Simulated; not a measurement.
Orderings of Cu5Mo on the fcc lattice

Computed with an electronic-structure code, DFT PBE, scalar-relativistic, plane waves, PAW. All cells share a 420 eV cutoff and Γ-centred k meshes spaced at most about 0.3 Å⁻¹ (about 0.25 or finer for metals, 2π included). No spin polarisation.

Temperature and zero-point effects are left out. Each row is a relaxed arrangement of Cu and Mo on shared sites of the fcc type. The column n gives the unlike atoms among the 12 nearest shared sites, averaged over those sites; energies count from the lowest row.

| row | space group | source | atoms | n (of 12) | V (Å³/atom) | gap on mesh (eV) | ΔE (meV/atom) |
| --- | --- | --- | --- | --- | --- | --- | --- |
| 1 | P-3m1 (No. 164) | invented | 12 | 1.00 | 12.86 | 0 | 45 |
| 2 | P4/nmm (No. 129) | invented | 12 | 1.33 | 12.64 | 0 | 0 |
| 3 | P-3m1 (No. 164) | invented | 6 | 2.00 | 12.83 | 0 | ? |
| 4 | P4/mmm (No. 123) | invented | 6 | 2.67 | 12.61 | 0 | 18 |

The cell of row 3:

Space group P-3m1 (No. 164). a = 2.632 Å, b = 2.632 Å, c = 12.835 Å, α = 90.00°, β = 90.00°, γ = 120.00°
```json
{"atom": "Cu", "site": "2d", "symmetry": "3m.", "x": "0.6667", "y": "0.3333", "z": "0.8214"}
{"atom": "Cu", "site": "2d", "symmetry": "3m.", "x": "0.3333", "y": "0.6667", "z": "0.6603"}
{"atom": "Cu", "site": "1b", "symmetry": "-3m.", "x": "0.0000", "y": "0.0000", "z": "0.5000"}
{"atom": "Mo", "site": "1a", "symmetry": "-3m.", "x": "0.0000", "y": "0.0000", "z": "0.0000"}
```

Problem. Take rows 1 and 4 to fix a model with nearest pairs alone, and estimate the missing value.

Solution. The slope is (18 − 45)/(2.67 − 1.00) = -16.2 meV/atom for each unlike neighbour. At n = 2.00 that gives 45 + (-16.2) × (2.00 − 1.00) = 29 meV/atom. The computed value is 65 meV/atom, so the model is off by -36. Nearest pairs aren't enough here: farther pairs and the strain of relaxing around atoms of unlike size count too.

The k mesh leaves some 4 meV/atom of noise in the energy of each metallic cell. The one arrangement computed on the hcp type lies 70 meV/atom higher than the lowest row. Only small cells were tried. Some types were kept out of the candidates beforehand, so the set may lack a known form.
